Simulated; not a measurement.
**Settings compared: KCrS₂**

input.yaml:

```yaml
crystal:
  lattice:
    - [0.0, -1.970537, 3.259165]
    - [0.979307, -3.680512, 0.0]
    - [7.405847, 0.0, 0.0]
  atoms:
    - { symbol: Cr, position: [0.0, 0.0, 0.0] }
    - { symbol: K, position: [0.5, 0.0, 0.5] }
    - { symbol: S, position: [0.264, 0.472, 0.792] }
    - { symbol: S, position: [0.736, 0.528, 0.208] }
  symmetry: { tolerance: 0.0003 }
kpoints:
  mp_grid: { grid: [6, 6, 6], shift: [0, 0, 0] }
magnetization:
  spin_polarized: false
scf:
  occupations: { method: fermi_dirac }
hamiltonian:
  pseudopotentials: { kind: paw }
  xc: r2scan
basis:
  ecutwfc: 500
output:
  forces: true
  stress: true
  eigenvalues: true
```

Run with:

```bash
dft run input.yaml --threads 1 --pin off --max-ram 2560MiB --backend cpu --events-out ev --progress --plain --runs-dir out
```

Origin of the cell: a known structure type with other elements, at an estimated volume, so it need not be a known compound.

The smearing width isn't typed, so it takes its default of 0.1 eV.

Output of this run (shortened):

```
SCF iter   1: F=—  HF=-6738.485296 eV  Δρ=1.26e-2  dr2=1.85e-1  dr2_τ=4.19e-2
SCF iter   2: F=—  HF=-6738.523914 eV  Δρ=4.08e-3  dr2=6.73e-3  dr2_τ=6.53e-4
SCF iter   3: F=—  HF=-6738.530460 eV  Δρ=8.81e-3  dr2=2.70e-2  dr2_τ=2.20e-3
SCF iter   4: F=—  HF=-6738.525356 eV  Δρ=1.45e-3  dr2=1.10e-3  dr2_τ=6.80e-5
SCF iter   5: F=—  HF=-6738.526277 eV  Δρ=1.39e-3  dr2=7.20e-4  dr2_τ=6.65e-5
SCF iter   6: F=—  HF=-6738.526349 eV  Δρ=7.46e-4  dr2=1.58e-4  dr2_τ=1.34e-5
SCF iter   7: F=—  HF=-6738.526384 eV  Δρ=1.58e-4  dr2=1.71e-5  dr2_τ=7.29e-7
SCF iter   8: F=—  HF=-6738.526369 eV  Δρ=5.35e-5  dr2=1.98e-6  dr2_τ=9.29e-8
SCF iter   9: F=-6738.526369 eV  HF=-6738.526369 eV  Δρ=6.10e-6  dr2=2.93e-8  dr2_τ=1.27e-9
SCF 1 converged in 9 iterations: F = -6738.526369 eV  dr2 = 2.93e-8
SCF converged after 9 iterations
Free energy (F): -6738.526369 eV
Harris-Foulkes:  -6738.526369 eV  (|F-HF|=2.00e-8)
Internal energy: -6738.281403 eV  (E = F + TS)
E sigma→0 (E₀):  -6738.403886 eV
Entropy (-TS):   -0.244966 eV (-61.242 meV/atom)
Fermi energy:    6.501807 eV
--- Per-component energies (eV) ---
  E_band       = -422.040710
  E_kinetic    = 801.533889
  E_local      = -2887.791482  (includes V_loc(G=0)·N_el)
  E_nonlocal   = 148.495851
  E_hartree    = 1166.193090
  E_xc         = -450.705277
  E_vxc        = -568.363633  (∫ρ·V_xc dr)
  E_paw        = -3208.286737  (= ΣΔE_a)
  E_vpaw       = -280.078231  (= ΣTr[D̂ρ^β])
  E_aug_tail   = 0.000223  (compensation charges beyond the density's cutoff)
  E_vtau       = 31.782276  (kinetic-family band-sum trace: ∫τ·v_τ [+ j·A + Jᵃ·Aᵃ] dr)
  E_ewald      = -2307.032914
  E_core_change = -0.688046  (= ΣΔE_core)
  E_smearing   = -0.244966  (= −TS)
  Σ components = -6738.526369   (vs F -6738.526369, Δ=0.00e0)
--- Forces (eV/Å), atoms counted from 1 ---
  atom   1  Cr     0.000000     0.000000    -0.000000
  atom   2  K      0.000000     0.000000     0.000000
  atom   3  S      2.300234     0.612045     0.370051
  atom   4  S     -2.300234    -0.612045    -0.370051
  max |Σ_I F_I| component: 4.44e-16 eV/Å
--- Stress (GPa, compression-positive) ---
       -9.208204       0.481585       0.291173
        0.481585     -10.889993       0.077475
        0.291173       0.077475     -10.971290
  P = ⅓ Tr σ = -10.3565 GPa (-103.565 kbar)
```

The same input was run again with these changes:

1. `scf.mixing.preconditioner` default → local_kerker
2. `scf.algorithm` default → density_mixing; `basis.ecutwfc` 500 → "400 eV"
3. `scf.algorithm` default → direct_min; `kpoints.mp_grid.grid` [6, 6, 6] → [4, 4, 4]
4. `hamiltonian.xc` r2scan → revpbe; `scf.n_extra_bands` default → 4

| run | end | SCF iterations | P (GPa) | max force component (eV/Å) | moment (μB) | ΔE(σ→0) (meV/atom) |
| --- | --- | --- | --- | --- | --- | --- |
| base | converged | 9 | -10.36 | 2.300 | – | 0 |
| 1 | converged | 10 | -10.36 | 2.300 | – | 0.00 |
| 2 | converged | 9 | -10.36 | 2.300 | – | 1.32 |
| 3 | converged | 7 | -10.38 | 2.304 | – | 0.25 |
| 4 | converged | 7 | -7.48 | 2.207 | – | – |

Energies are compared only where functional, datasets, charge and starting cell are the same.

Caveats of the base run: no spin polarisation, so a magnetic state may lie lower; the k mesh is coarse if the cell is a metal.

Run 2: the cutoff lies below the datasets' advice.
Run 4: forces of this functional can be a tenth off on datasets made under PBE.

Time of the base run: 10 s on 1 thread of Arm Neoverse V2, on a shared host, peak memory 0.61 GiB, from the program's own first density.
